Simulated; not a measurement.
The calculation used DFT PBE, scalar-relativistic, plane waves, PAW. Settings: cutoff 420 eV, Γ-centred meshes spaced at most about 0.3 Å⁻¹, and about 0.25 Å⁻¹ or finer for metals (2π included), Gaussian smearing. No spin polarisation.

All energies are static (0 K, no zero-point motion).

Task: Order these relaxed structures of MgBe2SO2 by energy, lowest first, with the energy over the lowest of them.
A.

```
CELL_PARAMETERS angstrom
4.72357 0.00000 0.00000
-2.14828 4.38021 0.00000
-1.86910 -1.05807 7.63999
ATOMIC_POSITIONS crystal
Mg 0.43507 0.53776 0.02924
Mg 0.38773 0.13820 0.67332
Be 0.72728 0.61894 0.41728
Be 0.79440 0.82954 0.74904
Be 0.07957 0.97435 0.22069
Be 0.07888 0.46458 0.67509
S 0.24349 0.34802 0.39511
S 0.22571 0.95483 0.00036
O 0.78914 0.69858 0.24241
O 0.81721 0.15294 0.70779
O 0.96554 0.71932 0.61086
O 0.45597 0.56293 0.77879
```

B.

```
CELL_PARAMETERS angstrom
2.73261 0.00000 0.00000
-1.36631 2.36651 0.00000
0.00000 0.00000 12.17084
ATOMIC_POSITIONS crystal
Mg 0.00000 0.00000 0.43850
Be 0.00000 0.00000 0.74189
Be 0.33333 0.66667 0.22541
S 0.66667 0.33333 0.03526
O 0.00000 0.00000 0.26176
O 0.33333 0.66667 0.73718
```

Result: A (0 meV/atom), B (557 meV/atom). Forms: A P1; B P3m1. Counting O or S atoms around Be and Mg (for each partner element, those within 1.25 times its shortest distance or 1.15 times the sum of covalent radii, where it is the nearest in units of that sum or under 1.3; a plus sign parts groups by distance over the sum of covalent radii; a slash parts the counts of unlike sites): A has Mg 4/4+1, Be 3/4; B has Mg 1, Be 3. Origin: A, invented, then shaken at random and relaxed again; B, invented.

Weakly bound directions are ill-defined at this level, which has no dispersion term (P3m1), and this can change margins and order among such cells. Cells relaxed within their symmetry can be saddle points. Some candidate types were left out of the draw beforehand, so a known form may be missing.
